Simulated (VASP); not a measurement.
# Mn: screened Coulomb integrals in the open shell of a free atom (constrained RPA), by potentials

Mn, atom in box, 1 atom in the cell.

| Potentials | Screened Coulomb integral, mean over all pairs of the shell (eV) | Time (s) |
|---|---|---|
| Mn_GW | 10.60 | 295 |
| Mn_sv_GW | 10.60 | 261 |

Limits: the target levels lie only 0.04 eV from the next one, so the choice of the group is open; the atom sits in a small periodic box, whose images bear on all the integrals, and no larger one was tried.

## Input of the first row

INCAR.step1:
```
ALGO = Normal ; EDIFF = 1E-7
ENCUT = 420 ; GGA = PE
ISMEAR = -1 ; LASPH = True
LCHARG = False ; LWAVE = True
NELM = 150 ; PREC = Accurate
SIGMA = 0.1
```

INCAR.step2, as INCAR.step1 but for:
```
- ALGO = Normal
- NELM = 150
+ ALGO = Exact
+ LOPTICS = True
+ NBANDS = 154
+ NELM = 1
```

INCAR.step3:
```
ALGO = CRPA ; ENCUT = 420
ENCUTGW = 100 ; GGA = PE
ISMEAR = -1 ; LASPH = True
LCHARG = False ; LOCALIZED_BASIS = BLOCH
LWAVE = False ; NBANDS = 156
NCRPA_BANDS = 2 3 4 5 6 ; NTARGET_STATES = 2 3 4 5 6
PREC = Accurate ; PRECFOCK = Fast
SIGMA = 0.1
```

INCAR.step4, as INCAR.step3 but for:
```
- NCRPA_BANDS = 2 3 4 5 6
```

KPOINTS:
```
k-points
0
Gamma
  1 1 1
```

POSCAR:
```
Mn
1.0
    7.5000000000      0.0000000000      0.0000000000
    0.0000000000      7.5000000000      0.0000000000
    0.0000000000      0.0000000000      7.5000000000
Mn
1
Direct
    0.5000000000      0.5000000000      0.5000000000
```

Commands (each step's output is kept before the next begins):
```
cat potpaw_PBE.64/Mn_GW/POTCAR > POTCAR
cp INCAR.step1 INCAR
mpirun -np 4 vasp_std > vasp.out
cp INCAR.step2 INCAR
mpirun -np 4 vasp_std > vasp.out
cp INCAR.step3 INCAR
mpirun -np 4 vasp_std > vasp.out
rm WFULL*.tmp
cp INCAR.step4 INCAR
mpirun -np 4 vasp_std > vasp.out
```

Changes of the last row against the first:
```
(step 2)
- NBANDS = 154
+ NBANDS = 158
(step 3)
- NBANDS = 156
- NCRPA_BANDS = 2 3 4 5 6
- NTARGET_STATES = 2 3 4 5 6
+ NBANDS = 160
+ NCRPA_BANDS = 6 7 8 9 10
+ NTARGET_STATES = 6 7 8 9 10
(step 4)
- NBANDS = 156
- NTARGET_STATES = 2 3 4 5 6
+ NBANDS = 160
+ NTARGET_STATES = 6 7 8 9 10
- cat potpaw_PBE.64/Mn_GW/POTCAR > POTCAR
+ cat potpaw_PBE.64/Mn_sv_GW/POTCAR > POTCAR
```

VASP 6.6.1 took 295 s on 4 cores (Intel Xeon Platinum 8124M @ 3.00GHz (Skylake/Cascade Lake)), a shared host.
